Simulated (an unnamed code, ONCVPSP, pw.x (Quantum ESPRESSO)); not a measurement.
Mo: does the ONCV potential hold in the solid?

```
Element                 : Mo (Z = 42)
Generator               : ONCVPSP 4.0.1.1 (patched build)
Type                    : optimised norm-conserving Vanderbilt (ONCV)
Functional              : PBE
Relativity              : scalar-relativistic
Frozen core             : [Ar] 3d10 4s2
Valence charge          : 12
Reference configuration : 4p6 4d5 5s1
Partial waves           : 5s: rc 2.75 bohr, ncon 3, nbas 6, qcut 2.5 1/bohr, 2 projectors, debl 1.6 Ha; 4p: rc 1.80 bohr, ncon 4, nbas 9, qcut 7.5 1/bohr, 3 projectors, debl 2 Ha; 4d: rc 2.10 bohr, ncon 4, nbas 9, qcut 6.6 1/bohr, 2 projectors, debl 1.8 Ha
Local potential         : polynomial inside 1.30 bohr (lpopt 3, dvloc0 0 Ha)
Core correction         : Teter function fitted to the true core (icmod 2), fcfact 0.7
```

Atomic tests: cutoffs needed: 16 Ha and 19 Ha (the cutoffs (Ha) at which the residual kinetic energy of the hardest occupied pseudo-wave falls to 1 and 0.1 mHa per electron); ghost test: ghosts flagged at negative energy: s at -58.8 eV; no localised positive-energy state flagged; a true bound ghost makes a file unfit for plane-wave use; largest excitation error: +81 meV (all-electron minus pseudo) for 4p6 4d3 5s0, out of 4 test configurations.

Crystal test: bcc Mo in pw.x 7.5, no spin, 15³ k-points, Fermi–Dirac smearing 0.01 Ry, cutoffs 50/200 Ry. The reference is all-electron LAPW (unnamed code) with the same functional, mesh and smearing; V0 and B0 come from Birch–Murnaghan fits to the pressures at five volumes. Errors are pseudo minus all-electron; Δ is the rms difference of the E(V) curves that follow from these fits, minima aligned, over ±6 % about the mean V0. Mesh and smearing are coarse, so the numbers serve the comparison and aren't converged zero-temperature values; the lattice is a test structure that the element need not adopt.

| V (Å³/atom) | P all-electron (GPa) | P pseudo (GPa) |
| --- | --- | --- |
| 15.012 | 14.82 | 57.77 |
| 15.407 | 6.93 | 50.89 |
| 15.802 | -0.00 | 44.69 |
| 16.197 | -6.08 | 39.13 |
| 16.592 | -11.41 | 34.12 |

All-electron: a0 = 3.162 Å (V0 = 15.80 Å³/atom), B0 = 259.2 GPa.

Pseudopotential: mean pressure error (GPa): +44.47. The pressure does not cross zero within the volumes sampled, so no fit is given. The largest radius (2.75 bohr) exceeds half the bond length (2.59 bohr), so the spheres overlap, which is one possible source of error among others. This is a poor potential for the solid. Note: ghosts flagged at negative energy: s at -58.8 eV; no localised positive-energy state flagged. A true bound ghost makes a file unfit for plane-wave use.

**Question.** At the middle volume, how do free energy and pressure move when the wave cutoff is lowered (ecutrho kept at four times it)?

**Answer.**

| cutoff (Ry) | shift of F (meV/atom) | shift of P (GPa) |
| --- | --- | --- |
| 22 | +3770.6 | -166.51 |
| 30 | +424.8 | -19.67 |
| 40 | +37.4 | -0.64 |

The run at the middle volume (120 k-points, 9 iterations) took about 22 s on one core of a shared host (Neoverse-N1, 64 threads, 124 GiB, load 52).
